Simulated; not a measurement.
Computed with DFT PBE, scalar-relativistic, plane waves, PAW. All cells share a 420 eV cutoff and Γ-centred k meshes spaced about 0.3 Å⁻¹ or finer (0.25 for metals, 2π included). No spin polarisation.

Relaxed structures of Ga₂Te₂Pd, with energies over the first row. Coordination counts Te atoms around Ga and Pd (those within 1.25 times the shortest such distance or 1.15 times the sum of covalent radii; a plus sign parts nearer from farther groups; the shortest distance is added where it is long for a bond).

```
#      form                        sites  V (Å³/atom)  coordination  ΔE (meV/atom)
1     P-3m1          Ga 2c; Te 2d; Pd 1a         26.8    Ga 3, Pd 6              0
2  P6_3/mmc          Ga 4e; Te 4f; Pd 2a         26.7    Ga 3, Pd 6              4
3      P3m1  Ga 1c, 1b; Te 1b, 1c; Pd 1a         26.4    Ga 4, Pd 3             17
4      Immm          Ga 4j; Te 4h; Pd 2a         24.4    Ga 6, Pd 4             21
5      P4mm      Ga 1a, 1a; Te 2c; Pd 1b         30.3    Ga 4, Pd 4            116
```

A further structure, relaxed alike:

```xyz
5
Lattice="3.8541 -4.0567 0.0000 3.8541 4.0567 0.0000 0.0000 0.0000 3.8444" Properties=species:S:1:pos:R:3 pbc="T T T"
Ga    3.8541   -1.5073    0.0000
Ga    3.8541    1.5073    0.0000
Te    1.9542    0.0000    1.9222
Te    5.7540    0.0000    1.9222
Pd    0.0000    0.0000    0.0000
```

Question: Place it among the others.

Answer: It is the lowest, 46 meV/atom below row 1, with space group Cmmm (No. 65) and 24.0 Å³/atom. Counting Te atoms around Ga and Pd, this cell has Ga 4+4 from 3.1 Å, Pd 4 and row 1 has Ga 3, Pd 6. Ga is surrounded by 1 Pd at 2.55 Å, 1 Ga at 3.01 Å, 4 Te at 3.09 Å and 4 Te at 3.74 Å; Te has 2 Pd at 2.74 Å and 4 Ga at 3.09 Å; Pd is surrounded by 2 Ga at 2.55 Å and 4 Te at 2.74 Å.

The k mesh leaves some 4 meV/atom of noise in the energy of each metallic cell. No dispersion correction is applied, so the spacing and binding between layers, chains or molecules are poorly described (P3m1), and this can change margins and order among such cells. These runs have no spin–orbit coupling, which can matter for Te. Trial moments fell under 0.15 μB along the way in Cmmm, P-3m1, P6_3/mmc, P3m1, Immm and P4mm; another start might hold them. With atoms moved at random, the further cell came back. Row 1, row 2, row 3, row 4 and row 5 had no clear such test and can be saddle points. Some types were kept out of the candidates beforehand, so the set may lack a known form.

Wall times, where recorded: PBE single point (6 runs, 5 to 10 atoms), 13 to 35 s each on one thread; PBE cell relaxation (6 runs, 5 to 10 atoms), 80 s to 3.9 min each on one thread; PBE phonon run, 3.4 min on 3 threads. They ran on Intel Xeon Platinum 8488C (Sapphire Rapids). Launch command of the longest: `dft run input.yaml --threads 1 --pin off --max-ram 2560MiB --backend cpu --events-out ev --progress --plain --runs-dir out`. Each time covers all that its run computed. The hosts were shared, so the times are rough. The program was a development build.
